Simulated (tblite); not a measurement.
# GFN1-xTB (tblite) on C: a test of settings

Aim: start from a run with usual settings and see what each changed setting does to the results.

Method: GFN1-xTB (tblite), atoms fixed, no spin polarisation, in tblite 0.8.0.

### Step 1. The starting structure

It takes space group P6_3/mmc (No. 194, hexagonal). The conventional cell has a = 2.503 Å, b = 2.503 Å, c = 4.169 Å, α = 90.00°, β = 90.00°, γ = 120.00°. C (site symmetry 3m) is surrounded by 4 C at 1.54 to 1.56 Å.

Coordinates:

```cif
data_structure
_symmetry_space_group_name_H-M 'P6_3/mmc'
_symmetry_Int_Tables_number 194
_cell_length_a 2.5032
_cell_length_b 2.5032
_cell_length_c 4.1689
_cell_angle_alpha 90.000
_cell_angle_beta 90.000
_cell_angle_gamma 120.000
_cell_volume 22.62
loop_
_atom_site_label
_atom_site_type_symbol
_atom_site_symmetry_multiplicity
_atom_site_Wyckoff_symbol
_atom_site_fract_x
_atom_site_fract_y
_atom_site_fract_z
_atom_site_occupancy
C1 C 4 f 0.33333 0.66667 0.56273 1
```

The structure type (lonsdaleite (2H)) is imposed and need not be the compound's stable one.

### Step 2. The reference run

Input file run.py:

```python
import json
from ase import Atoms
from ase.build import make_supercell
from ase.units import Bohr, GPa, Hartree
from tblite.interface import Calculator

atoms = Atoms(['C', 'C', 'C', 'C'],
              cell=[[2.50319537, 0.0, 0.0], [-1.25159769, 2.16783078, 0.0], [0.0, 0.0, 4.16886928]],
              scaled_positions=[[0.333333333, 0.666666667, 0.000231317], [0.666666667, 0.333333333, 0.500231317], [0.333333333, 0.666666667, 0.374768683], [0.666666667, 0.333333333, 0.874768683]],
              pbc=True)
cluster = make_supercell(atoms, [[4, 0, 0], [0, 4, 0], [0, 0, 2]])
calc = Calculator('GFN1-xTB', cluster.numbers, cluster.positions / Bohr, lattice=cluster.cell[:] / Bohr, periodic=cluster.pbc)
calc.set('temperature', 0.02 / Hartree)
calc.set('max-iter', 150)
res = calc.singlepoint()
levels = res.get('orbital-energies') * Hartree
nv = round(res.get('orbital-occupations').sum() / 2)
cells = len(cluster) // len(atoms)
out = {'energy_per_cell': res.get('energy') * Hartree / cells, 'homo': levels[nv - 1], 'lumo': levels[nv],
       'stress': (-res.get('virial') * Hartree / cluster.get_volume() / GPa).tolist(), 'charges': res.get('charges')[:len(atoms)].tolist(), 'electrons': 2 * nv / cells}
json.dump(out, open('results.json', 'w'))
for key, value in out.items():
    print(key, value)
```

Launch:

```
$ python run.py
```

The log of the run:

```text
------------------------------------------------------------
  cycle        total energy    energy error   density error
------------------------------------------------------------
      1     -273.0550523868  -2.7537246E+02   9.0819289E-01
      2     -273.0553250881  -2.7270128E-04   5.4356619E-01
      3     -273.0554772824  -1.5219434E-04   3.2812972E-05
      4     -273.0554772824  -7.7875484E-12   1.5408195E-07
------------------------------------------------------------

 total:                                   4.938 sec
energy_per_cell -232.19431244997722
homo -8.121992321730117
lumo -2.3423716949298172
stress [[-1.607824094547498, -0.00011311272867623652, 3.037299782381492e-07], [-0.00011311272867645607, -1.607955637923084, -1.7535860171488833e-07], [3.0372997764573213e-07, -1.7535860045748997e-07, -15.053732866390979]]
charges [-5.372338043319047e-07, 1.1684297951397582e-07, -1.6042009942651703e-09, 1.7417195885549575e-07]
electrons 16.0
```

Wall time 5.8 s (1 thread of Intel Xeon Platinum 8259CL at 2.50GHz (Skylake/Cascade Lake), shared host); peak memory 0.13 GiB.

Gap 5.78 eV; pressure -6.1 GPa. The 128 atoms of the cluster fold only a few k-points onto the zone centre, so gap and energy may not be converged in the cluster's size.

### Step 3. Change: temperature = 0.001

Changes to run.py since step 2:

```diff
@@ -12,3 +12,3 @@
 calc = Calculator('GFN1-xTB', cluster.numbers, cluster.positions / Bohr, lattice=cluster.cell[:] / Bohr, periodic=cluster.pbc)
-calc.set('temperature', 0.02 / Hartree)
+calc.set('temperature', 0.001 / Hartree)
 calc.set('max-iter', 150)
```

Launch:

```
$ python run.py
```

The log of the run:

```text
------------------------------------------------------------
  cycle        total energy    energy error   density error
------------------------------------------------------------
      1     -273.0550523868  -2.7537246E+02   9.0819289E-01
      2     -273.0553250881  -2.7270128E-04   5.4356619E-01
      3     -273.0554772824  -1.5219434E-04   3.2812972E-05
      4     -273.0554772824  -7.7875484E-12   1.5408195E-07
------------------------------------------------------------

 total:                                   6.305 sec
energy_per_cell -232.19431244997722
homo -8.121992321730117
lumo -2.3423716949298172
stress [[-1.607824094547498, -0.00011311272867623652, 3.037299782381492e-07], [-0.00011311272867645607, -1.607955637923084, -1.7535860171488833e-07], [3.0372997764573213e-07, -1.7535860045748997e-07, -15.053732866390979]]
charges [-5.372338043319047e-07, 1.1684297951397582e-07, -1.6042009942651703e-09, 1.7417195885549575e-07]
electrons 16.0
```

Run time: 7.6 s. Hardware: 1 thread of Intel Xeon Platinum 8259CL at 2.50GHz (Skylake/Cascade Lake), shared host; peak memory 0.13 GiB.

Against the reference run the gap moves by 0.00 eV and the energy by 0.0 meV/atom.

### Step 4. Change: mixer-damping = 0.1

Changes to run.py since step 3:

```diff
@@ -12,4 +12,5 @@
 calc = Calculator('GFN1-xTB', cluster.numbers, cluster.positions / Bohr, lattice=cluster.cell[:] / Bohr, periodic=cluster.pbc)
-calc.set('temperature', 0.001 / Hartree)
+calc.set('temperature', 0.02 / Hartree)
 calc.set('max-iter', 150)
+calc.set('mixer-damping', 0.1)
 res = calc.singlepoint()
```

Launch:

```
$ python run.py
```

The log of the run:

```text
------------------------------------------------------------
  cycle        total energy    energy error   density error
------------------------------------------------------------
      1     -273.0550523868  -2.7537246E+02   9.0819289E-01
      2     -273.0551334074  -8.1020630E-05   8.1703620E-01
      3     -273.0554772824  -3.4387499E-04   7.3918691E-05
      4     -273.0554772824  -1.0743406E-11   2.4663008E-07
------------------------------------------------------------

 total:                                   6.069 sec
energy_per_cell -232.19431244997696
homo -8.121992321833922
lumo -2.34237169503268
stress [[-1.607824094615354, -0.00011311273922732701, 3.0373213040096446e-07], [-0.00011311273922754633, -1.6079556380015338, -1.7535982056871066e-07], [3.0373212980854734e-07, -1.7535981931131228e-07, -15.053732866452828]]
charges [-4.6975557399520085e-07, 2.549553095310131e-07, 3.976868938604383e-07, 2.42402682371079e-07]
electrons 16.0
```

It took 6.9 s on 1 thread of Intel Xeon Platinum 8259CL at 2.50GHz (Skylake/Cascade Lake), shared host; peak memory 0.12 GiB.

Against the reference run the gap moves by 0.00 eV and the energy by 0.0 meV/atom.

### Step 5. Change: mixer-damping = 0.7

Changes to run.py since step 4:

```diff
@@ -14,3 +14,3 @@
 calc.set('max-iter', 150)
-calc.set('mixer-damping', 0.1)
+calc.set('mixer-damping', 0.7)
 res = calc.singlepoint()
```

Launch:

```
$ python run.py
```

The log of the run:

```text
------------------------------------------------------------
  cycle        total energy    energy error   density error
------------------------------------------------------------
      1     -273.0550523868  -2.7537246E+02   9.0819289E-01
      2     -273.0554397068  -3.8732000E-04   2.7009626E-01
      3     -273.0554772823  -3.7575532E-05   8.2061344E-06
      4     -273.0554772821   2.4152769E-10   1.3019405E-06
------------------------------------------------------------

 total:                                   5.438 sec
energy_per_cell -232.19431244968686
homo -8.121992321380166
lumo -2.342371695037603
stress [[-1.6078240938231685, -0.00011311323684348935, 3.0375485242220217e-07], [-0.00011311323684370886, -1.607955637783316, -1.7537298056925643e-07], [3.0375485182978537e-07, -1.7537297931185794e-07, -15.053732867098141]]
charges [-2.866024345182794e-06, 1.722708660167882e-07, -1.5752977708949345e-06, 5.840643879650997e-07]
electrons 16.0
```

Run time: 6.4 s. Hardware: 1 thread of Intel Xeon Platinum 8259CL at 2.50GHz (Skylake/Cascade Lake), shared host; peak memory 0.13 GiB.

Against the reference run the gap moves by 0.00 eV and the energy by 0.0 meV/atom.

### Step 6. Change: max-iter = 5

Changes to run.py since step 5:

```diff
@@ -13,4 +13,3 @@
 calc.set('temperature', 0.02 / Hartree)
-calc.set('max-iter', 150)
-calc.set('mixer-damping', 0.7)
+calc.set('max-iter', 5)
 res = calc.singlepoint()
```

Launch:

```
$ python run.py
```

The log of the run:

```text
------------------------------------------------------------
  cycle        total energy    energy error   density error
------------------------------------------------------------
      1     -273.0550523868  -2.7537246E+02   9.0819289E-01
      2     -273.0553250881  -2.7270128E-04   5.4356619E-01
      3     -273.0554772824  -1.5219434E-04   3.2812972E-05
      4     -273.0554772824  -7.7875484E-12   1.5408195E-07
------------------------------------------------------------

 total:                                   6.986 sec
energy_per_cell -232.19431244997722
homo -8.121992321730117
lumo -2.3423716949298172
stress [[-1.607824094547498, -0.00011311272867623652, 3.037299782381492e-07], [-0.00011311272867645607, -1.607955637923084, -1.7535860171488833e-07], [3.0372997764573213e-07, -1.7535860045748997e-07, -15.053732866390979]]
charges [-5.372338043319047e-07, 1.1684297951397582e-07, -1.6042009942651703e-09, 1.7417195885549575e-07]
electrons 16.0
```

Run time: 8.1 s. Hardware: 1 thread of Intel Xeon Platinum 8259CL at 2.50GHz (Skylake/Cascade Lake), shared host; peak memory 0.13 GiB.

Against the reference run the gap moves by 0.00 eV and the energy by 0.0 meV/atom.

### Step 7. Change: cluster = 1x1x1

Changes to run.py since step 6:

```diff
@@ -10,6 +10,6 @@
               pbc=True)
-cluster = make_supercell(atoms, [[4, 0, 0], [0, 4, 0], [0, 0, 2]])
+cluster = make_supercell(atoms, [[1, 0, 0], [0, 1, 0], [0, 0, 1]])
 calc = Calculator('GFN1-xTB', cluster.numbers, cluster.positions / Bohr, lattice=cluster.cell[:] / Bohr, periodic=cluster.pbc)
 calc.set('temperature', 0.02 / Hartree)
-calc.set('max-iter', 5)
+calc.set('max-iter', 150)
 res = calc.singlepoint()
```

Launch:

```
$ python run.py
```

The log of the run:

```text
------------------------------------------------------------
  cycle        total energy    energy error   density error
------------------------------------------------------------
      1     -7.520986827788  -7.5934060E+00   9.8316648E-01
      2     -7.520990617493  -3.7897054E-06   5.8934555E-01
      3     -7.520992744454  -2.1269616E-06   3.4619159E-05
      4     -7.520992744454  -4.4408921E-15   2.3687944E-09
------------------------------------------------------------

 total:                                   0.063 sec
energy_per_cell -204.6566368558163
homo -8.048200085683256
lumo -2.2687280619569887
stress [[274.6452549710887, -0.0002402322931420075, 7.026997585262752e-07], [-0.00024023229314326647, 274.64497685089157, -4.0570378146587997e-07], [7.026997558379501e-07, -4.0570378147850404e-07, 39.05690586974004]]
charges [-1.5347729442893865e-07, 1.5347729154235878e-07, 1.5347730286663364e-07, -1.534772973155185e-07]
electrons 16.0
```

It took 0.93 s on 1 thread of Intel Xeon Platinum 8259CL at 2.50GHz (Skylake/Cascade Lake), shared host; peak memory 0.094 GiB.

Against the reference run the gap moves by 0.00 eV and the energy by +6884.4 meV/atom. One cell at the zone centre alone can't describe the crystal.

### Step 8. Results

| change | ends | gap (eV) | energy (meV/atom) | pressure (GPa) | time |
| --- | --- | --- | --- | --- | --- |
| none | converged | 5.78 | 0 | -6.1 | 5.8 s |
| temperature = 0.001 | converged | 0.00 | 0.0 | 0.0 | 7.6 s |
| mixer-damping = 0.1 | converged | 0.00 | 0.0 | 0.0 | 6.9 s |
| mixer-damping = 0.7 | converged | 0.00 | 0.0 | 0.0 | 6.4 s |
| max-iter = 5 | converged | 0.00 | 0.0 | 0.0 | 8.1 s |
| cluster = 1x1x1 | converged | 0.00 | +6884.4 | +202.2 | 0.93 s |

The first row holds values, the others changes from it. Keys are the program's: temperature in eV (tblite) or K (CP2K), cutoffs in Ry, CUTOFP in Å. Among the numerical settings, cluster = 1x1x1 moves the energy most (+6884.4 meV/atom). The changed runs test settings; they are no properties of the crystal.
